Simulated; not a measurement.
The cell is HgClI (Janus 2H monolayer); cell and atoms were relaxed with r2SCAN. The sheet's in-plane cell has a = 4.001 Å, b = 4.001 Å (γ = 120.0°), and its outermost atoms lie 3.52 Å apart along the normal. Around Hg lie 3 Cl at 2.79 Å and 3 I at 3.03 Å; around Cl lie 3 Hg at 2.79 Å; around I lie 3 Hg at 3.03 Å.

The questions ask for values computed with a PAW code on this geometry. All values are calculated for a non-magnetic cell, which may be hypothetical.

Given (12×12×1 mesh): The PBE gap is direct at Γ: 0.94 eV.

Q: Estimate the gap with r2SCAN on 12×12×1.

A: With r2SCAN the gap is 1.22 eV and direct, at Γ. The gap differs by +0.28 eV from PBE's.

Q: Estimate the gap with r2SCANh on 6×6×1.

A: The r2SCANh gap is direct at Γ: 1.76 eV. The gap differs by +0.82 eV from PBE's.

Q: Roughly how does the cost of the HSE06+SOC run (6×6×1) compare with r2SCAN's (12×12×1)?

A: About 30 times as much (50 core-minutes against 80 core-seconds, on 4 threads of Arm Neoverse V2, on a shared host).

Only the levels marked +SOC include spin-orbit coupling.

The meshes of the hybrids are coarse, so their gaps aren't converged to the digits shown.

For some runs the program warns that the potential is rough where the density is thin, which bears on empty states near the vacuum.
